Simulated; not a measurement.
## ReO3-type ReF3

Level of theory: DFT, PBE+U (U_eff = 2 eV on Re 5d), scalar-relativistic, collinear spin; plane waves to 420 eV with PAW datasets, 8×8×8 k-mesh, Gaussian smearing of 0.05 eV; PAW files: the program's generated set soft_2.

```xyz
4
Lattice="4.1093 0.0000 0.0000 0.0000 4.1093 0.0000 0.0000 0.0000 4.1093" Properties=species:S:1:pos:R:3 pbc="T T T"
Re    0.0000    0.0000    0.0000
F     2.0546    0.0000    0.0000
F     0.0000    0.0000    2.0546
F     0.0000    2.0546    0.0000
```

The cell came from substitution into a structure type; no database entry of this phase was matched, which doesn't show that none exists. The ideal cubic cell shuts out tilts of the octahedra, which such structures often take.

Magnetic state: ferromagnetic, site spin moments Re 1.07; F 0.06 μB.

The geometry was relaxed with PBE+U and stays fixed; the gap of the first row includes a band path, the others are on their meshes. A negative pressure means that the level wants a smaller cell.

```tsv
level	k-mesh	gap (eV)	P (GPa)	largest spin moment (μB)
PBE+U (U_eff = 2 eV on Re 5d)	8×8×8	metal	0.1	1.07
PBE+U (U_eff = 5 eV on Re 5d)	8×8×8	1.79	2.3	1.09
```

**Question.** What do the gap, the largest spin moment and the pressure become under PBE+U (U_eff = 1 eV on Re 5d) (8×8×8)?

**Answer.** Gap zero (metallic), pressure -2.5 GPa, largest spin moment 1.05 μB.

**Question.** Give the gap, the largest spin moment and the pressure for PBE+U (U_eff = 3 eV on Re 5d) (8×8×8).

**Answer.** Gap 0.41 eV, pressure 1.1 GPa, largest spin moment 1.08 μB.

**Why the levels differ.**

To first order a pressure P at this geometry moves the equilibrium volume by ΔV/V ≈ P/B0, with B0 = 98 GPa from PBE+U's equation of state: PBE+U (U_eff = 5 eV on Re 5d) 2.32/97.7 = +2.4 %, about 17.8 Å³/atom; PBE+U (U_eff = 3 eV on Re 5d) 1.12/97.7 = +1.1 %, about 17.5 Å³/atom; PBE+U (U_eff = 1 eV on Re 5d) −2.52/97.7 = −2.6 %, about 16.9 Å³/atom (from 17.35). These are estimates, not relaxations.

From U = 1 to 5 eV on Re the pressure goes from -2.5 to 2.3 GPa, the gap on the mesh from zero (metallic) to 1.79 eV, and the largest spin moment goes from 1.05 to 1.09 μB. A larger U localises the open shell and takes it out of the bonding, so the cell wants to grow. U splits the part-filled shell into occupied and empty orbitals, and that opens the gap.

No row holds spin–orbit coupling, which matters for elements this heavy.

Only parallel moments were tried, so the real magnetic order may be another.

A gap on the mesh alone may close between its points.

Open d and f shells can converge to several self-consistent states; this is the one that the run reached.

Pressures are a third of the stress tensor's trace.

Cost: 11 of the runs behind this (inputs of 4 atoms) took 7.9 to 39 s of wall time each (median 10 s), on 2 threads of Arm Neoverse V2. Launch command: `dft run input.yaml --threads 2 --pin off --max-ram 2662MiB --backend cpu --events-out ev --progress --plain --runs-dir out`. The hosts were shared, and the program was a development build.
